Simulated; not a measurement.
The calculation used an electronic-structure code, DFT PBE, scalar-relativistic, plane waves, PAW. Several structures of Zn2CdSe3 were relaxed, and the powder pattern of one of them was computed from 10° to 70° in 2θ (λ = 1.5406 Å; lines under 1 % are left out).

Cu Kα1 powder pattern (kinematic, no thermal factors).
| 2θ (°) | relative intensity |
| --- | --- |
| 14.19 | 1 |
| 19.29 | 3 |
| 24.70 | 52 |
| 24.71 | 100 |
| 26.19 | 88 |
| 28.01 | 33 |
| 28.02 | 64 |
| 28.60 | 2 |
| 28.61 | 4 |
| 29.91 | 2 |
| 29.91 | 5 |
| 31.53 | 5 |
| 36.31 | 19 |
| 36.31 | 35 |
| 38.13 | 1 |
| 38.15 | 3 |
| 39.16 | 2 |
| 39.18 | 3 |
| 40.48 | 2 |
| 42.40 | 1 |
| 43.49 | 85 |
| 43.51 | 42 |
| 46.85 | 3 |
| 46.86 | 2 |
| 46.87 | 1 |
| 47.35 | 42 |
| 47.36 | 84 |
| 50.65 | 6 |
| 50.67 | 14 |
| 51.48 | 51 |
| 51.50 | 25 |
| 52.52 | 5 |
| 52.55 | 10 |
| 56.03 | 1 |
| 57.90 | 4 |
| 57.92 | 9 |
| 59.94 | 1 |
| 59.95 | 2 |
| 65.12 | 1 |
| 65.15 | 1 |
| 66.23 | 14 |
| 66.25 | 28 |
| 66.77 | 1 |
| 68.15 | 2 |
| 68.92 | 5 |
| 68.94 | 5 |
| 68.97 | 5 |

Task: Which structure gives it?
A.

```
Zn Cd Se
1.0
     7.56031    0.00000    0.00000
    -3.78016    6.54742    0.00000
     0.00000    0.00000    3.02515
Zn Cd Se
2 1 3
Direct
  0.66667 0.33333 0.50000
  0.33333 0.66667 0.50000
  0.00000 0.00000 0.50000
  0.00000 0.50000 0.00000
  0.50000 0.50000 0.00000
  0.50000 0.00000 0.00000
```

B.

```
Zn Cd Se
1.0
     6.23470   -3.60192    0.00000
     6.23470    3.60192    0.00000
     0.00000    0.00000    6.79959
Zn Cd Se
4 2 6
Direct
  0.49403 0.16689 0.99986
  0.83310 0.50597 0.99986
  0.16689 0.49403 0.49986
  0.50597 0.83310 0.49986
  0.17250 0.82750 0.99946
  0.82750 0.17250 0.49946
  0.51926 0.83376 0.86631
  0.81424 0.18576 0.89319
  0.16624 0.48074 0.86631
  0.83376 0.51926 0.36631
  0.48074 0.16624 0.36631
  0.18576 0.81424 0.39319
```

C.

```
Zn Cd Se
1.0
    -2.07235    2.07235    8.89860
     2.07235   -2.07235    8.89860
     2.07235    2.07235   -8.89860
Zn Cd Se
2 1 3
Cartesian
  0.0000 0.0000 11.9512
  0.0000 0.0000 5.8460
  0.0000 0.0000 0.0000
  0.0000 2.0724 4.4493
  2.0724 0.0000 1.6660
  2.0724 0.0000 7.2326
```

Result: B. Its strongest line, at 2θ = 24.71°, has d = λ/(2 sin θ) = 3.600 Å and is the (3 1 0) reflection of the conventional Cmc2_1 cell with a = 12.469 Å, b = 7.204 Å, c = 6.800 Å. The others have their strongest lines at 38.1° (A); 26.2° (C).

The cells needn't be stable.
